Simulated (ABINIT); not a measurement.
# GaF (P4/mmm) in ABINIT: notebook

Aim: see how the results for GaF move with the level of theory and the settings. Levels: PBE, LDA. Tasks: relaxation of cell and atoms, single point.

All numbers are computed with ABINIT 10.8.3 (patched build); they aren't measurements. Logs are shortened: lines on timing, memory, paths and dates and some standing lists are left out, and cuts for length are marked. The log counts tension as positive stress, the text compression.

## (1) The structure

The structure is tetragonal, space group P4/mmm (No. 123). Conventional cell: a = 2.888 Å, b = 2.888 Å, c = 3.916 Å, α = 90.00°, β = 90.00°, γ = 90.00°. Ga (site symmetry 4/mmm) is surrounded by 8 F at 2.83 Å and 4 Ga at 2.89 Å. F (site symmetry 4/mmm) is surrounded by 8 Ga at 2.83 Å and 4 F at 2.89 Å.

The cell was built by a generator and needn't be a form met in nature.

## (2) Relaxation of cell and atoms, PBE

Input file run.abi:

```
# Pseudopotentials
pp_dirpath "./"
pseudos "Ga.GGA_PBE-JTH.xml, F.GGA_PBE-JTH.xml"

# Structure
acell 3*1.0 Angstrom
rprim
     2.8876551000     0.0000000000     0.0000000000
     0.0000000000     2.8876551000     0.0000000000
     0.0000000000     0.0000000000     3.9161309000
ntypat 2
znucl 31 9
natom 2
typat 1 2
xred
     0.0000000000     0.0000000000     0.0000000000
     0.5000000000     0.5000000000     0.5000000000
chkprim 0
chksymtnons 0
tolsym 1.0e-6

# Plane-wave basis
ecut 23.0
pawecutdg 45.0

# k points
kptopt 1
ngkpt 9 9 7
nshiftk 1
shiftk 0.0 0.0 0.0

# Exchange and correlation
ixc 11

# Bands and occupations
nband 14
occopt 3
tsmear 0.05 eV

# SCF cycle
nstep 100
tolvrs 1.0e-9

# Output
iomode 3
prtwf 0
prtden 0
prteig 0
prtebands 0

# Relaxation
ionmov 2
ntime 60
tolmxf 0.0001
optcell 2
dilatmx 1.15
ecutsm 0.5
chkdilatmx 0
```

Potentials or basis: JTH PAW PBE v2.0.

Launch:

```sh
$ abinit run.abi > log 2>&1
```

run.abo:

```text
.Version 10.8.3 of ABINIT
 Symmetries : space group P4/m m m (#123); Bravais tP (primitive tetrag.)
================================================================================
 Values of the parameters that define the memory need of the present run
     intxc =       0    ionmov =       2      iscf =      17    lmnmax =      18
     lnmax =       6     mgfft =      40  mpssoang =       3    mqgrid =    3001
     natom =       2  nloc_mem =       2    nspden =       1   nspinor =       1
    nsppol =       1      nsym =      16    n1xccc =       1    ntypat =       2
    occopt =       3   xclevel =       2
       mpw =        1783          nfft =       36000          nkpt =          60
 PAW method is used; the additional fine FFT grid is defined by:
   mgfftf=        54    nfftf =     86400
================================================================================
================================================================================

--------------------------------------------------------------------------------
------------- Echo of variables that govern the present computation ------------
--------------------------------------------------------------------------------
 -outvars: echo values of preprocessed input variables --------
            acell      1.8897261259E+00  1.8897261259E+00  1.8897261259E+00 Bohr
              amu      6.97230000E+01  1.89984032E+01
       chkdilatmx           0
          chkprim           0
      chksymtnons           0
          dilatmx      1.15000000E+00
             ecut      2.30000000E+01 Hartree
           ecutsm      5.00000000E-01 Hartree
           ionmov           2
                       outvar_i_n : Printing only first  50 k-points.
              ixc          11
                       outvar_i_n : Printing only first  50 k-points.
         kptrlatt        9    0    0      0    9    0      0    0    7
          kptrlen      4.91118956E+01
            natom           2
            nband          14
            ngfft          30      30      40
          ngfftdg          40      40      54
             nkpt          60
            nstep         100
             nsym          16
            ntime          60
           ntypat           2
                       prtocc : prtvol=0, do not print more k-points.
           occopt           3
          optcell           2
        pawecutdg      4.50000000E+01 Hartree
         pawxcdev           0
           prtden           0
        prtebands           0
           prteig           0
            prtwf           0
            rprim      2.8876551000E+00  0.0000000000E+00  0.0000000000E+00
                       0.0000000000E+00  2.8876551000E+00  0.0000000000E+00
                       0.0000000000E+00  0.0000000000E+00  3.9161309000E+00
          spgroup         123
           tolmxf      1.00000000E-04
           tolsym      1.00000000E-06
           tolvrs      1.00000000E-09
           tsmear      1.83746611E-03 Hartree
            typat      1  2
           useylm           1
                       outvars : Printing only first  50 k-points.
           xangst      0.0000000000E+00  0.0000000000E+00  0.0000000000E+00
                       1.4438275500E+00  1.4438275500E+00  1.9580654500E+00
            xcart      0.0000000000E+00  0.0000000000E+00  0.0000000000E+00
                       2.7284386425E+00  2.7284386425E+00  3.7002074371E+00
             xred      0.0000000000E+00  0.0000000000E+00  0.0000000000E+00
                       5.0000000000E-01  5.0000000000E-01  5.0000000000E-01
            znucl       31.00000    9.00000

================================================================================

 chkinp: Checking input parameters for consistency.

================================================================================
== DATASET  1 ==================================================================

--- !DatasetInfo
iteration_state: {dtset: 1, }
dimensions: {natom: 2, nkpt: 60, mband: 14, nsppol: 1, nspinor: 1, nspden: 1, mpw: 1783, }
cutoff_energies: {ecut:  23.0, pawecutdg:  45.0, }
electrons: {nelect:   2.00000000E+01, charge:   0.00000000E+00, occopt:   3.00000000E+00, tsmear:   1.83746611E-03, }
meta: {optdriver: 0, ionmov: 2, optcell: 2, iscf: 17, paral_kgb: 0, }
...

 Exchange-correlation functional for the present dataset will be:
  GGA: Perdew-Burke-Ernzerhof functional - ixc=11
  J.P.Perdew, K.Burke, M.Ernzerhof, PRL 77, 3865 (1996)

 Real(R)+Recip(G) space primitive vectors, cartesian coordinates (Bohr,Bohr^-1):
 R(1)=  5.4568773  0.0000000  0.0000000  G(1)=  0.1832550  0.0000000  0.0000000
 R(2)=  0.0000000  5.4568773  0.0000000  G(2)=  0.0000000  0.1832550  0.0000000
 R(3)=  0.0000000  0.0000000  7.4004149  G(3)=  0.0000000  0.0000000  0.1351276
 Unit cell volume ucvol=  2.2036593E+02 bohr^3
 Angles (23,13,12)=  9.00000000E+01  9.00000000E+01  9.00000000E+01 degrees

 Coarse grid specifications (used for wave-functions):

 getcut: wavevector=  0.0000  0.0000  0.0000  ngfft=  30  30  40
         ecut(hartree)=     30.418   => boxcut(ratio)=   2.17709

 Fine grid specifications (used for densities):

 getcut: wavevector=  0.0000  0.0000  0.0000  ngfft=  40  40  54
         ecut(hartree)=     59.513   => boxcut(ratio)=   2.10121

--- Pseudopotential description ------------------------------------------------
- pspini: atom type   1  psp file is ./Ga.GGA_PBE-JTH.xml
 Pseudopotential format is: paw10
 basis_size (lnmax)=  6 (lmn_size= 18), orbitals=   0   0   1   1   2   2
 Spheres core radius: rc_sph= 2.10359248
 Shapefunction is BESSEL type: shapef(r,l)=aa(1,l)*jl(q(1,l)*r)+aa(2,l)*jl(q(2,l)*r)
 Radius for shape functions =  1.80829011
 Compensation charge density is not taken into account in XC energy/potential

- pspini: atom type   2  psp file is ./F.GGA_PBE-JTH.xml
 Pseudopotential format is: paw10
 basis_size (lnmax)=  4 (lmn_size=  8), orbitals=   0   0   1   1
 Spheres core radius: rc_sph= 1.40288605
 Shapefunction is SIN type: shapef(r)=[sin(pi*r/rshp)/(pi*r/rshp)]**2
 Radius for shape functions =  1.20455331
 Compensation charge density is not taken into account in XC energy/potential

   5.86663788E+02                                ecore*ucvol(ha*bohr**3)
--------------------------------------------------------------------------------

================================================================================

=== [ionmov= 2] Broyden-Fletcher-Goldfarb-Shanno method (forces)
================================================================================

--- Iteration: ( 1/60) Internal Cycle: (1/1)
--------------------------------------------------------------------------------

---SELF-CONSISTENT-FIELD CONVERGENCE--------------------------------------------
[... 684 lines left out ...]
 Difference of energy with previous step (new-old):
           Absolute (Ha)=-1.58450E-06
           Relative     =-1.53116E-08

 At Broyd/MD step   7, gradients are converged :
  max grad (force/stress) = 7.4353E-05 < tolmxf= 1.0000E-04 ha/bohr (free atoms)

================================================================================

 ----iterations are completed or convergence reached----

 Mean square residual over all n,k,spin=   16.387E-13; max=  77.429E-11
 reduced coordinates (array xred) for    2 atoms
       0.000000000000      0.000000000000      0.000000000000
       0.500000000000      0.500000000000      0.500000000000
 rms dE/dt=  0.0000E+00; max dE/dt=  0.0000E+00; dE/dt below (all hartree)
    1       0.000000000000      0.000000000000      0.000000000000
    2       0.000000000000      0.000000000000      0.000000000000

 cartesian coordinates (angstrom) at end:
    1      0.00000000000000     0.00000000000000     0.00000000000000
    2      1.58361506536506     1.58361506536506     1.58013175210886

 cartesian forces (hartree/bohr) at end:
    1     -0.00000000000000    -0.00000000000000    -0.00000000000000
    2     -0.00000000000000    -0.00000000000000    -0.00000000000000
 frms,max,avg= 0.0000000E+00 0.0000000E+00   0.000E+00  0.000E+00  0.000E+00 h/b

 cartesian forces (eV/Angstrom) at end:
    1     -0.00000000000000    -0.00000000000000    -0.00000000000000
    2     -0.00000000000000    -0.00000000000000    -0.00000000000000
 frms,max,avg= 0.0000000E+00 0.0000000E+00   0.000E+00  0.000E+00  0.000E+00 e/A
 length scales=  5.985197524803  5.985197524803  5.972032508673 bohr
              =  3.167230130730  3.167230130730  3.160263504218 angstroms
 Fermi (or HOMO) energy (hartree) =   0.10292   Average Vxc (hartree)=  -0.34559
 Eigenvalues (hartree) for nkpt=  60  k points:
 kpt#   1, nband= 14, wtk=  0.00176, kpt=  0.0000  0.0000  0.0000 (reduced coord)
  -0.71835   -0.42644   -0.42641   -0.42028   -0.42025   -0.42025   -0.12355   -0.02736
  -0.02736   -0.02693    0.40547    0.40547    0.40711    0.45898
      occupation numbers for kpt#   1
   2.00000    2.00000    2.00000    2.00000    2.00000    2.00000    2.00000    2.00000
   2.00000    2.00000    0.00000    0.00000    0.00000    0.00000
 prteigrs : prtvol=0 or 1, do not print more k-points.

--- !EnergyTerms
iteration_state     : {dtset: 1, itime: 7, icycle: 1, }
comment             : Components of total free energy in Hartree
kinetic             :  1.43365888384584E+01
hartree             :  2.90543532588054E+01
xc                  : -4.94777251907466E+00
Ewald energy        : -6.39113670297005E+01
psp_core            :  2.74226956511453E+00
local_psp           : -8.13852562437739E+01
PAW spherical_terms :  6.27917572678604E-01
internal            : -1.03483266557492E+02
'-kT*entropy'       : -2.01489520863993E-09
total_energy        : -1.03483266559507E+02
total_energy_eV     : -2.81592313634656E+03
...

--- !EnergyTermsDC
iteration_state     : {dtset: 1, itime: 7, icycle: 1, }
comment             : '"Double-counting" decomposition of free energy'
band_energy         : -5.94562610064367E+00
Ewald energy        : -6.39113670297005E+01
psp_core            :  2.74226956511453E+00
xc_dc               : -2.76419894894893E+01
PAW spherical_terms : -8.72655228345947E+00
internal            : -1.03483265338178E+02
'-kT*entropy'       : -2.01489520863993E-09
total_energy_dc     : -1.03483265340193E+02
total_energy_dc_eV  : -2.81592310316734E+03
...

--- !EnergyTermsWithPAWCore
iteration_state     : {dtset: 1, itime: 7, icycle: 1, }
comment             : 'Components of total free energy, including PAW core contributions'
Total energy        : -2.04395218094103E+03
Total energy DC     : -2.04395217972172E+03
Total energy (eV)   : -5.56187722639017E+04
Total energy DC (eV): -5.56187722307225E+04
...

 Cartesian components of stress tensor (hartree/bohr^3)
  sigma(1 1)= -1.54600143E-07  sigma(3 2)=  0.00000000E+00
  sigma(2 2)= -1.54600143E-07  sigma(3 1)=  0.00000000E+00
  sigma(3 3)= -7.43533316E-07  sigma(2 1)=  0.00000000E+00

-Cartesian components of stress tensor (GPa)         [Pressure=  1.0324E-02 GPa]
- sigma(1 1)= -4.54849323E-03  sigma(3 2)=  0.00000000E+00
- sigma(2 2)= -4.54849323E-03  sigma(3 1)=  0.00000000E+00
- sigma(3 3)= -2.18755054E-02  sigma(2 1)=  0.00000000E+00

== END DATASET(S) ==============================================================
================================================================================

 -outvars: echo values of variables after computation  --------
            acell      5.9851975248E+00  5.9851975248E+00  5.9720325087E+00 Bohr
           etotal     -1.0348326534E+02
            fcart     -0.0000000000E+00 -0.0000000000E+00 -0.0000000000E+00
                      -0.0000000000E+00 -0.0000000000E+00 -0.0000000000E+00
           strten     -1.5460014265E-07 -1.5460014265E-07 -7.4353331610E-07
                       0.0000000000E+00  0.0000000000E+00  0.0000000000E+00
           xangst      0.0000000000E+00  0.0000000000E+00  0.0000000000E+00
                       1.5836150654E+00  1.5836150654E+00  1.5801317521E+00
             xred      0.0000000000E+00  0.0000000000E+00  0.0000000000E+00
                       5.0000000000E-01  5.0000000000E-01  5.0000000000E-01
 Calculation completed.
```

It took 3.8 min on 1 thread of Arm Neoverse V2, shared host; peak memory 0.15 GiB.

What came out:

```
Free energy                                           : -2815.9231 eV
Relaxed volume                                        : 15.85 Å³/atom
Relaxed cell                                          : a = 3.167 Å, b = 3.167 Å, c = 3.160 Å, α = 90.00°, β = 90.00°, γ = 90.00°
Space group after relaxing (to 0.05 Å)                : Pm-3m (No. 221)
Energy gained by relaxing                             : 132.7 meV/atom
Ionic steps                                           : 7
Pressure after relaxing                               : 0.0 GPa
Band gap on the k mesh                                : 1.32 eV, indirect (least direct gap 1.82 eV)
Valence electrons inside the program's atomic spheres : Ga 10.90; F 5.62
```

Step by step:
| step | energy change (eV) | largest force (eV/Å) | pressure (GPa) | volume (Å³) |
| --- | --- | --- | --- | --- |
| 1 | 0.0000 | 0.0000 | -3.76 | 32.65 |
| 2 | -0.0393 | 0.0000 | -3.19 | 32.28 |
| 3 | -0.2001 | 0.0000 | 3.45 | 29.24 |
| 4 | -0.2081 | 0.0000 | 3.38 | 29.34 |
| 5 | -0.2652 | 0.0000 | 0.13 | 31.61 |
| 6 | -0.2654 | 0.0000 | 0.09 | 31.65 |
| 7 | -0.2654 | 0.0000 | 0.01 | 31.70 |

Final structure:
```
Ga F
1.0
     3.16723    0.00000    0.00000
     0.00000    3.16723    0.00000
     0.00000    0.00000    3.16026
Ga F
1 1
Direct
  0.00000 0.00000 0.00000
  0.50000 0.50000 0.50000
```

Caveat: an odd mesh through Γ misses points on the zone boundary, where band edges often lie.

## (3) Single point, PBE

Input file run.abi:

```
# Pseudopotentials
pp_dirpath "./"
pseudos "Ga.GGA_PBE-JTH.xml, F.GGA_PBE-JTH.xml"

# Structure
acell 3.16723013 3.16723013 3.16026351 Angstrom
rprim
     1.0000000000     0.0000000000     0.0000000000
     0.0000000000     1.0000000000     0.0000000000
     0.0000000000     0.0000000000     1.0000000000
ntypat 2
znucl 31 9
natom 2
typat 1 2
xcart
     0.0000000000     0.0000000000     0.0000000000
     1.5836150650     1.5836150650     1.5801317550 Angstrom
chkprim 0
chksymtnons 0
tolsym 1.0e-6

# Plane-wave basis
ecut 625.861884 eV
pawecutdg 45.0

# k points
kptopt 1
ngkpt 9 9 7
nshiftk 1
shiftk 0.0 0.0 0.0

# Exchange and correlation
ixc 11

# Bands and occupations
nband 14
occopt 3
tsmear 0.00183747

# SCF cycle
nstep 100
tolvrs 1.0e-9

# Output
iomode 3
prtwf 0
prtden 0
prteig 0
prtebands 0
enunit 2
```

Potentials or basis: JTH PAW PBE v2.0.

Launch:

```sh
$ abinit run.abi > log 2>&1
```

run.abo:

```text
.Version 10.8.3 of ABINIT
 Symmetries : space group P4/m m m (#123); Bravais tP (primitive tetrag.)
================================================================================
 Values of the parameters that define the memory need of the present run
     intxc =       0    ionmov =       0      iscf =      17    lmnmax =      18
     lnmax =       6     mgfft =      27  mpssoang =       3    mqgrid =    3001
     natom =       2  nloc_mem =       2    nspden =       1   nspinor =       1
    nsppol =       1      nsym =      16    n1xccc =       1    ntypat =       2
    occopt =       3   xclevel =       2
       mpw =        1141          nfft =       19683          nkpt =          60
 PAW method is used; the additional fine FFT grid is defined by:
   mgfftf=        40    nfftf =     64000
================================================================================
================================================================================

--------------------------------------------------------------------------------
[... 254 lines left out ...]
  sigma(2 2)=  6.11343768E-06  sigma(3 1)=  0.00000000E+00
  sigma(3 3)=  5.58002293E-06  sigma(2 1)=  0.00000000E+00

-Cartesian components of stress tensor (GPa)         [Pressure= -1.7463E-01 GPa]
- sigma(1 1)=  1.79863546E-01  sigma(3 2)=  0.00000000E+00
- sigma(2 2)=  1.79863546E-01  sigma(3 1)=  0.00000000E+00
- sigma(3 3)=  1.64169942E-01  sigma(2 1)=  0.00000000E+00

== END DATASET(S) ==============================================================
================================================================================

 -outvars: echo values of variables after computation  --------
            acell      5.9851975234E+00  5.9851975234E+00  5.9720325196E+00 Bohr
           etotal     -1.0348328947E+02
            fcart     -0.0000000000E+00 -0.0000000000E+00 -0.0000000000E+00
                      -0.0000000000E+00 -0.0000000000E+00 -0.0000000000E+00
           strten      6.1134376766E-06  6.1134376766E-06  5.5800229261E-06
                       0.0000000000E+00  0.0000000000E+00  0.0000000000E+00
           xangst      0.0000000000E+00  0.0000000000E+00  0.0000000000E+00
                       1.5836150650E+00  1.5836150650E+00  1.5801317550E+00
             xred      0.0000000000E+00  0.0000000000E+00  0.0000000000E+00
                       5.0000000000E-01  5.0000000000E-01  5.0000000000E-01
 Calculation completed.
```

Run time: 20 s. Hardware: 1 thread of Arm Neoverse V2, shared host; peak memory 0.12 GiB.

Results:

* Free energy: -2815.9238 eV
* Pressure: -0.2 GPa
* Band gap on the k mesh: 1.32 eV, indirect (least direct gap 1.82 eV)
* Valence electrons inside the program's atomic spheres: Ga 10.90; F 5.59

Levels at points of the mesh, in eV from the valence-band top:
```
           k point  band 8  band 9  band 10  band 11  band 12  band 13
(0.00, 0.00, 0.00)   -2.87   -2.87    -2.86     8.91     8.91     8.95
```

Caveat: an odd mesh through Γ misses points on the zone boundary, where band edges often lie.

(Part 1 of 2 ends here.)
